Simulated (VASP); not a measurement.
A run of VASP 6.6.1 is set up as follows.

The input INCAR:

```
SYSTEM = TiSe
  PREC = Accurate
  ENCUT = 520
  EDIFF = 1E-7
  ISMEAR = 0
  SIGMA = 0.05
  LREAL = .FALSE.
  LASPH = .TRUE.
  NELM = 100
  ALGO = Fast
  ISIF = 2
  LWAVE = .FALSE.
  LCHARG = .FALSE.
  ISPIN = 2
  MAGMOM = 1 0
  LORBIT = 11
  NUPDOWN = 2
  LMAXMIX = 4
  LDAU = .TRUE.
  LDAUTYPE = 2
  LDAUL = 2 -1
  LDAUU = 3 0
  LDAUJ = 0 0
  LDAUPRINT = 1
  GGA = PE
```

File KPOINTS:

```
regular mesh
0
G
  5 5 5
  0 0 0
```

Contents of POSCAR:

```
TiSe
1.0
    0.0000000000      3.1030036500      3.1030036500
    3.1030036500      0.0000000000      3.1030036500
    3.1030036500      3.1030036500      0.0000000000
Ti Se
1 1
Direct
    0.0000000000      0.0000000000      0.0000000000
    0.2500000000      0.2500000000      0.2500000000
```

Potentials or basis: VASP PAW PBE potentials, release 64 (Ti_sv, Se).

The run is started by

```bash
$ cat potpaw_PBE.64/Ti_sv/POTCAR potpaw_PBE.64/Se/POTCAR > POTCAR
$ mpirun -np 1 vasp_std > vasp.out
```

Task: What does it give for the pressure?

Result: -1.0 GPa.

Eigenvalues of the final occupation matrices:
```
    site  spin  trace               eigenvalues
site 1 d     1   1.82  0.07 0.07 0.07 0.80 0.80
site 1 d     2   0.15  0.01 0.01 0.04 0.04 0.04
```

Caveat: the total moment is fixed, so each spin has its own Fermi level. The state reached can hang on the start; a lower one may exist.

The PBE+U single point behind this (2 atoms in its input) needed 71 s of wall time on one MPI rank of AMD EPYC 7R13 (Zen 3). The host was shared, so the time is rough.
